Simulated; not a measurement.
input.yaml

```yaml
crystal:
  lattice:
    - [12.0, 0.0, 0.0]
    - [0.0, 12.3, 0.0]
    - [0.0, 0.0, 12.6]
  atoms:
    - { symbol: Cl, position: [0.5, 0.5, 0.4210644039] }
    - { symbol: Cl, position: [0.5, 0.5, 0.5789355961] }
hamiltonian:
  xc: pbesol
  pseudopotentials:
    kind: paw
    paw:
      Cl: "pseudopotentials/Cl.paw"
basis:
  ecutwfc: 420
  fft_grid_basis: typed
kpoints:
  mp_grid: { grid: [1, 1, 1], shift: [0, 0, 0] }
magnetization:
  spin_polarized: false
scf:
  occupations: { method: fermi_dirac, width: 0.01 }
```

Terminal output

```
Warning: the record states the generating functional pbe (its physics header spells it `PBE`), which answers neither for hamiltonian.xc's functional nor for the pbesol family's — results may be inconsistent (PPs are generated against a specific XC)
Engine: dft, aarch64-unknown-linux-gnu
Pseudopotentials: kind: paw
Pseudopotential: Cl, paw, valence charge 7, recommended cutoff 420 eV (normal) 
Functional definition: PBEsol
  exchange = pbesol_x
  correlation = pbesol_c
Crystal: 2 atoms, lattice volume = 1859.760 Å³
Basis set: ecut = 420 eV, 36331 PW (Γ)
Bands: 11, of which v1, the nominal top of the filled ones, is band 7 counted from 1 (6 counted from 0)
Symmetry: 8 space group operations
Space group: Pmmm (ITA 47), of the structure as read, at distance tolerance 1.2e-4 Å
k-points: 1
Non-local potential: Cl, projectors of the file, l = 0: 2, l = 1: 2, l = 2: 2
PAW form: soft (Blöchl's): semilocal exchange-correlation on the pseudo side does not see the compensation charge
PAW frozen core: Cl, regenerated for the run's functional, and the local potential with it (the file was generated under x = pbe(κ = 0.804, μ = 0.2195149727645171), c = pbe(β = 0.06672455060314922))
PAW one-centre angular grid: Cl, 110 points (default); XC on 64 Gauss nodes
Initial density: superposition of atomic densities (neutral atoms: chi_scale 0, normalization atom), corrected by the library's trained network
Initial wavefunctions: pseudopotential atomic-orbital guess
Functional: x = pbesol(κ = 0.804, μ = 0.12345679012345678), c = pbesol(β = 0.046)
SCF iter   1: F=—  HF=-2121.423110 eV  |F-HF|=—  |Δ(HF+E_count)|=         —  Δρ=3.64e-4  dr2=1.51e-3  ethr=1.77e-3  ⟨swp⟩=8.0  Hψ=85  notcnv=0
SCF iter   2: F=—  HF=-2121.423447 eV  |F-HF|=—  |Δ(HF+E_count)|=   3.36e-4  Δρ=1.59e-4  dr2=1.52e-4  ethr=1.08e-5  ⟨swp⟩=5.0  Hψ=33  notcnv=0
SCF iter   3: F=—  HF=-2121.423877 eV  |F-HF|=—  |Δ(HF+E_count)|=   4.30e-4  Δρ=4.17e-5  dr2=9.48e-6  ethr=1.09e-6  ⟨swp⟩=5.0  Hψ=24  notcnv=0
SCF iter   4: F=—  HF=-2121.424010 eV  |F-HF|=—  |Δ(HF+E_count)|=   1.34e-4  Δρ=7.80e-6  dr2=9.74e-7  ethr=6.77e-8  ⟨swp⟩=5.0  Hψ=27  notcnv=0
iter 5 did not close the SCF: its close was put off for the readings that it lacked (scf_convergence_deferred on its scf_iter line)
SCF iter   5: F=-2121.424011 eV  HF=-2121.424011 eV  |F-HF|=3.30e-8  |Δ(HF+E_count)|=   9.65e-7  Δρ=2.09e-6  dr2=3.26e-8  ethr=6.96e-9  ⟨swp⟩=4.0  Hψ=22  notcnv=0
SCF iter   6: F=-2121.424011 eV  HF=-2121.424011 eV  |F-HF|=3.17e-10  |Δ(HF+E_count)|=   3.98e-8  Δρ=3.09e-7  dr2=1.65e-9  ethr=2.33e-10  ⟨swp⟩=1.0  Hψ=31  notcnv=0
SCF 1 converged in 6 iterations: F = -2121.424011 eV  dr2 = 1.65e-9
SCF converged after 6 iterations
Free energy (F): -2121.424011 eV
Harris-Foulkes:  -2121.424011 eV  (|F-HF|=3.17e-10)
Internal energy: -2121.424011 eV  (E = F + TS)
E sigma→0 (E₀):  -2121.424011 eV
Fermi energy:    -5.518826 eV
--- Per-component energies (eV) ---
  E_band       = -175.212725
  E_kinetic    = 319.047604
  E_local      = -1758.091598  (includes V_loc(G=0)·N_el)
  E_nonlocal   = 58.268073
  E_hartree    = 719.424364
  E_xc         = -209.328643
  E_vxc        = -239.102513  (∫ρ·V_xc dr)
  E_paw        = -1283.141734  (= ΣΔE_a)
  E_vpaw       = 5.816445  (= ΣTr[D̂ρ^β])
  E_aug_tail   = 0.000190  (compensation charges beyond the density's cutoff)
  E_ewald      = 32.240869
  E_core_change = 0.156864  (= ΣΔE_core)
  E_smearing   = -0.000000  (= −TS)
  E_closure    = -0.000000  (closes the sum)
  Σ components = -2121.424011   (vs F -2121.424011, Δ=0.00e0)
```

Timing: a run of the calculation behind this (2 atoms in its input) took 0.98 s (wall time) on 4 threads (processor not recorded). The program was a development build.
